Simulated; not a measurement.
**CuI (zincblende): gap against strain (epitaxial in the plane normal to [111])**

CuI in the zincblende structure, relaxed with r2SCAN in a PAW code, then strained (epitaxial in the plane normal to [111]; changes of length per length, axes as in the cell below) with the atoms relaxed again within the symmetry that is left. The symmetry is F-43m (No. 216, cubic); a = 6.024 Å in the conventional setting, 27.33 Å³ an atom. Cu has 4 I at 2.61 Å; I has 4 Cu at 2.61 Å. Calculated for a static, non-magnetic cell.

```
CELL_PARAMETERS angstrom
0.00000 3.01203 3.01203
3.01203 0.00000 3.01203
3.01203 3.01203 0.00000
ATOMIC_POSITIONS crystal
Cu 0.00000 0.00000 0.00000
I 0.25000 0.25000 0.25000
```

Gaps are the least over each mesh (PBE 8×8×8, r2SCAN 8×8×8, HSE06 6×6×6 when unstrained) and the special points, which keep their unstrained names; stress is the change from the unstrained cell, compression positive.

```tsv
strain (%)	free normal strain (%)	gap, PBE (eV)	gap, r2SCAN (eV)	gap, HSE06 (eV)	edges, HSE06	in-plane stress, r2SCAN (GPa)	energy rise, r2SCAN (meV/atom)
-2.22	+1.78	1.207	1.706	2.676	Γ	+1.88	6.8
-1.0	+0.79	1.194	1.691	2.679	Γ	+0.82	1.3
-0.5	+0.38	1.185	1.680	2.676	Γ	+0.41	0.3
0.0	0.00	1.173	1.667	2.670	Γ	0.00	0.0
+0.5	-0.40	1.148	1.641	2.645	Γ	-0.39	0.4
```

Between zero and the nearest strains the slope of the HSE06 gap against strain is -0.012 eV per percent for negative and -0.050 for positive strain.

Spin-orbit coupling is left out, which matters wherever the heavy atoms make up the band edges.

The meshes of the hybrids are coarse, so their gaps aren't converged to the digits shown.

Wall-clock times with 2 atoms in the input: PBE single point (5 runs), 2 to 10 s each; r2SCAN single point (5 runs), 5.5 to 28 s each; HSE06 single point (5 runs), 47 s to 4.8 min each. They ran on 2 to 4 threads of Arm Neoverse N1 (where recorded). Launch command of the longest: `dft run input.yaml --threads 2 --pin off --max-ram 2211MiB --backend cpu --events-out ev --progress --plain --runs-dir out`. The times give a sense of scale, and aren't a controlled comparison. Some hosts were shared, and the program was a development build.
